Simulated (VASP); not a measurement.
Wanted: the native input for a VASP 6.6.1 run.

| Item | Value |
| --- | --- |
| Task | band structure |
| Functional | r2SCAN |
| Potentials or basis | VASP PAW PBE potentials, release 64 (Ga_d, F) |
| Cutoff | 520 eV |
| k mesh | 9 × 9 × 9 |
| Occupations | fermi-dirac, width 0.05 eV |
| Spin | no spin polarisation |
| Further INCAR settings | ALGO = Normal; EDIFF = 1e-06; NBANDS = 17 |

The structure of GaF lies in POSCAR:

```
GaF
1.0
    0.0000000000      2.5769602800      2.5769602800
    2.5769602800      0.0000000000      2.5769602800
    2.5769602800      2.5769602800      0.0000000000
Ga F
1 1
Direct
    0.2500000000      0.2500000000      0.2500000000
    0.0000000000      0.0000000000      0.0000000000
```

The cell was built by a generator and needn't be a form met in nature.

One way to write it, as run:

INCAR

```
SYSTEM = GaF
PREC     = Accurate       ! precision mode
ENCUT    = 520            ! plane-wave cutoff, eV
EDIFF    = 1E-6           ! SCF threshold, eV
ISMEAR   = -1             ! smearing method
SIGMA    = 0.05           ! smearing width, eV
LREAL    = .False.        ! projectors in reciprocal space
LASPH    = .True.         ! aspherical terms in the spheres
NELM     = 100            ! most SCF steps
ALGO     = Normal         ! electronic algorithm
ISIF     = 2              ! what is computed and relaxed
LWAVE    = .False.        ! write WAVECAR
LCHARG   = .False.        ! write CHGCAR
METAGGA  = R2SCAN         ! meta-GGA
LMIXTAU  = .True.       
NBANDS   = 17             ! bands
```

KPOINTS

```
Automatic mesh
0
Gamma
  9 9 9
  0 0 0
```

KPOINTS_OPT

```
path GXWKGLUWLK,UX
15
line-mode
reciprocal
 0.0000000000  0.0000000000  0.0000000000  G
 0.5000000000  0.0000000000  0.5000000000  X

 0.5000000000  0.0000000000  0.5000000000  X
 0.5000000000  0.2500000000  0.7500000000  W

 0.5000000000  0.2500000000  0.7500000000  W
 0.3750000000  0.3750000000  0.7500000000  K

 0.3750000000  0.3750000000  0.7500000000  K
 0.0000000000  0.0000000000  0.0000000000  G

 0.0000000000  0.0000000000  0.0000000000  G
 0.5000000000  0.5000000000  0.5000000000  L

 0.5000000000  0.5000000000  0.5000000000  L
 0.6250000000  0.2500000000  0.6250000000  U

 0.6250000000  0.2500000000  0.6250000000  U
 0.5000000000  0.2500000000  0.7500000000  W

 0.5000000000  0.2500000000  0.7500000000  W
 0.5000000000  0.5000000000  0.5000000000  L

 0.5000000000  0.5000000000  0.5000000000  L
 0.3750000000  0.3750000000  0.7500000000  K

 0.6250000000  0.2500000000  0.6250000000  U
 0.5000000000  0.0000000000  0.5000000000  X
```

Potentials or basis: VASP PAW PBE potentials, release 64 (Ga_d, F).

Launch:

```console
$ cat potpaw_PBE.64/Ga_d/POTCAR potpaw_PBE.64/F/POTCAR > POTCAR
$ mpirun -np 1 vasp_std > vasp.out
```

It gave:

```json
{
  "Pressure": "12.4 GPa",
  "Band gap on the k mesh": "1.15 eV, direct",
  "Band gap along the path": "0.93 eV, direct"
}
```

Caveat: the PAW data sets were made with another functional, which shifts forces and pressure a little; the mesh misses the band edges, which the band path finds closer together.

Wall time 2.9 min on 1 thread of Intel(R) Xeon(R) Platinum 8559C (Emerald Rapids) (shared host), peak memory 0.18 GiB.
